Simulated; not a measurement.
Formation energy of CsCl-type ZrOs

Computed with an electronic-structure code (plane waves, PAW, 500 eV cutoff): r²SCAN, scalar-relativistic, no spin polarisation, Γ-centred 10×10×10 mesh, 0.05 eV Gaussian smearing. The datasets are the program's generated set soft_2.

The start was a prototype's sites filled with these elements; the Crystallography Open Database holds the compound in this structure.

It takes space group Pm-3m (No. 221, cubic). The conventional cell has a = 3.271 Å, b = 3.271 Å, c = 3.271 Å, α = 90.00°, β = 90.00°, γ = 90.00°. Zr (site symmetry m-3m) has 8 Os at 2.83 Å as nearest neighbours. Around Os (site symmetry m-3m) lie 8 Zr at 2.83 Å. (Shells end 15 % past the nearest neighbour.)

The elements were computed in their standard states with the same datasets, cutoff and functional. Absolute energies hang on the potentials; compare differences alone.

Energy of the relaxed cell (2 atoms, smearing extrapolated to zero): -15593.926 eV. Elements, in eV/atom: Zr -4195.023, Os -11397.630.

Question: What is the formation energy?

Answer: [-15593.926 − (1 × -4195.023 + 1 × -11397.630)] / 2 = -0.64 eV/atom, or -61 kJ per mole of atoms.

The value is for 0 K, without zero-point energy. A negative value shows stability against the elements alone, not against other compounds or structures.

Scalar-relativistic only: spin–orbit splittings of the heavy atoms' levels are missing.

The r2SCAN single point behind this (2 atoms in its input) took 14 s of wall time on 2 threads of Arm Neoverse V1, with a peak memory of 0.42 GiB. The command was `dft run input.yaml --threads 2 --pin off --max-ram 2662MiB --backend cpu --events-out ev --progress --plain --runs-dir out`. The host was shared with other jobs. The program was a development build.
